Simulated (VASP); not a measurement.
The system is InP.

```
CELL_PARAMETERS angstrom
4.15000 0.00000 0.00000
-2.07500 3.59401 0.00000
0.00000 0.00000 6.80000
ATOMIC_POSITIONS crystal
In 0.33333 0.66667 0.00000
In 0.66667 0.33333 0.50000
P 0.33333 0.66667 0.37700
P 0.66667 0.33333 0.87700
```

The cell was built by a generator and needn't be a form met in nature.

```yaml
Program: VASP 6.6.1
Task: relaxation of cell and atoms
Functional: LDA
Potentials_or_basis: VASP PAW LDA potentials, release 64 (In_d, P)
Cutoff: 600 eV
k_mesh: 10 × 10 × 6
Occupations: gaussian, width 0.02 eV
Spin: no spin polarisation
```

At the start: pressure -1.6 GPa; volume 25.36 Å³/atom.

Q: Where does the relaxation end?

A: Over 7 steps the energy falls by 3.7 meV/atom and the volume is 24.74 Å³/atom (-2.4 %); space group P6_3mc (No. 186, to 0.05 Å).

The path:
| step | energy change (eV) | largest force (eV/Å) | pressure (GPa) | volume (Å³) |
| --- | --- | --- | --- | --- |
| 1 | 0.0000 | 0.1043 | -1.65 | 101.42 |
| 2 | -0.0102 | 0.0140 | 0.98 | 97.65 |
| 3 | -0.0141 | 0.0480 | 0.03 | 98.91 |
| 4 | -0.0144 | 0.0221 | 0.01 | 98.94 |
| 5 | -0.0146 | 0.0132 | -0.02 | 98.97 |
| 6 | -0.0147 | 0.0047 | 0.01 | 98.93 |
| 7 | -0.0147 | 0.0014 | 0.00 | 98.94 |

Final structure:
```xyz
4
Lattice="4.1123 0.0000 0.0000 -2.0561 3.5613 0.0000 0.0000 0.0000 6.7560" Properties=species:S:1:pos:R:3 pbc="T T T"
In    0.0000    2.3742    0.0090
In    2.0561    1.1871    3.3870
P     0.0000    2.3742    2.5380
P     2.0561    1.1871    5.9161
```

The LDA cell relaxation behind this (4 atoms in its input) needed 5.4 min (wall time) on one MPI rank of AMD EPYC 9R45 (Zen 5). Launch command: `mpirun -np 1 vasp_std > vasp.out`. The host was shared with other jobs.
